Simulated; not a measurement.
Theory: DFT PBE, scalar-relativistic, plane waves, PAW. All cells share a 420 eV cutoff and Γ-centred k meshes spaced at most about 0.3 Å⁻¹ (about 0.25 or finer for metals, 2π included). No spin polarisation.

Formation energies are uncorrected and refer to the elements' standard structures at the same level. The references include grey tin.

Temperature and zero-point effects are left out. Larger cells and other orderings weren't all tried, so the list isn't exhaustive. Spin–orbit coupling, which can matter for Hf and Te, is left out. The reference forms of S and Te are held partly by dispersion forces, which this level lacks.

A search for HfSnTeS₃ gave 4 distinct relaxed structures. Coordination counts S or Te atoms around Hf and Sn (for each partner element, those within 1.25 times its shortest distance or 1.15 times the sum of covalent radii, where it is the nearest in units of that sum or under 1.3; a plus sign parts groups by distance over the sum of covalent radii). Cells relaxed within their symmetry can be saddle points.

Question: Which structure of HfSnTeS₃ came out lowest?

Answer: The one with space group Pmmm (No. 47), reached from: DyGaFeCo3 type (P2/m), changed on relaxing. It has a = 3.881 Å, b = 4.744 Å, c = 8.448 Å, 25.9 Å³/atom, no gap on the mesh. Around Hf lie 2 S at 2.42 Å and 4 Te at 3.06 Å; around Sn lie 2 S at 2.37 Å and 4 S at 2.65 Å; Te is surrounded by 4 Hf at 3.06 Å; S on a site of symmetry mm2 is surrounded by 1 Hf at 2.42 Å and 2 Sn at 2.65 Å; 1 more site not described. Its energy over the elements is −0.29 eV/atom. It lies below the elements, which doesn't yet make it stable against other compounds or structures. An observed structure of this formula, if there is one, may be missing.

```cif
data_structure
_symmetry_space_group_name_H-M 'Pmmm'
_symmetry_Int_Tables_number 47
_cell_length_a 3.8810
_cell_length_b 4.7443
_cell_length_c 8.4476
_cell_angle_alpha 90.000
_cell_angle_beta 90.000
_cell_angle_gamma 90.000
_cell_volume 155.54
loop_
_atom_site_label
_atom_site_type_symbol
_atom_site_symmetry_multiplicity
_atom_site_Wyckoff_symbol
_atom_site_fract_x
_atom_site_fract_y
_atom_site_fract_z
_atom_site_occupancy
Hf1 Hf 1 a 0.00000 0.00000 0.00000 1
Sn1 Sn 1 d 0.50000 0.00000 0.50000 1
Te1 Te 1 f 0.50000 0.50000 0.00000 1
S1 S 2 q 0.00000 0.00000 0.71296 1
S2 S 1 h 0.50000 0.50000 0.50000 1
```

Question: How much higher is the Immm structure with 28.0 Å³/atom and coordination Hf 2+2, Sn 2 (reached from: random cell)?

Answer: 202 meV/atom. It has no gap on its mesh.

Question: How much higher is the P-6m2 structure with 23.3 Å³/atom and coordination Hf 3, Sn 3 (reached from: LaFeCuNi3 type (P-6m2))?

Answer: 0.88 eV/atom. It has no gap on its mesh.

Some structure types and database cells were kept out of the candidates from the start, so a known form may be missing.
